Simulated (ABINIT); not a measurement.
Runs of ABINIT 10.8.3 (patched build) on CeTe. It takes space group Fm-3m (No. 225, cubic). Conventional cell: a = 6.346 Å, b = 6.346 Å, c = 6.346 Å, α = 90.00°, β = 90.00°, γ = 90.00°. Around Ce (site symmetry m-3m) lie 6 Te at 3.17 Å. Te (site symmetry m-3m) is surrounded by 6 Ce at 3.17 Å. The cell comes from a database or a generator and needn't be the stable form of this composition.

```csv
task,spin,U,cutoff (eV),fine-grid cutoff,moment constraint,constraint weight,line searches a band (nline),eigensolver (wfoptalg),other keys,gap on the mesh (eV),pressure (GPa),moment (μB)
single point,"collinear, ferromagnetic start",Ce f U = 3 eV,544,1088.46 eV,2,0.1,-,-,-,none,-,1.19
single point,"collinear, random start",Ce f U = 3 eV,626,1224.51 eV,-,-,3,10,ecut_ha = 23; nline = 3; wfoptalg = 10,none,-2.6,1.20
single point,"collinear, ferromagnetic start","Ce f U = 3 eV, J = 0.9 eV",544,1088.46 eV,-,-,-,-,-,none,(a),1.22
band structure,"collinear, ferromagnetic start",Ce f U = 3 eV,544,1088.46 eV,-,-,-,-,-,none,-2.0,1.19
```

Alike in all rows: level PBEsol+U; potentials or basis JTH PAW PBE v2.0; cell as given; k mesh 5 × 5 × 5; smearing gaussian 0.05 eV.

Q: Fill in the values left out.

A: (a) -3.0.

Caveats: the magnetic or orbital state may not be the lowest; the PAW data sets were made with another functional, which shifts forces and pressure a little; spin-orbit coupling is left out, which moves the levels of the heavy elements; the printed total is off under the moment penalty (some runs); moments held by a penalty levels and stress carry it (some runs); Libxc's GGAs can fail where the two spin gradients oppose each other (some runs).

A k mesh can miss the band edges, and the runs leave out spin-orbit coupling on Ce, Te.

A gap of «none» marks a metal or a gap under the smearing width.

Wall-clock times with 2 atoms in the input: PBEsol+U single point (3 runs), 1.7 to 4.2 min each; PBEsol+U band structure, 7 min. They ran on one thread of Intel Xeon Platinum 8375C (Ice Lake). Launch command: `abinit run.abi > log 2>&1`. Each time covers all that its run computed. The hosts were shared with other jobs.
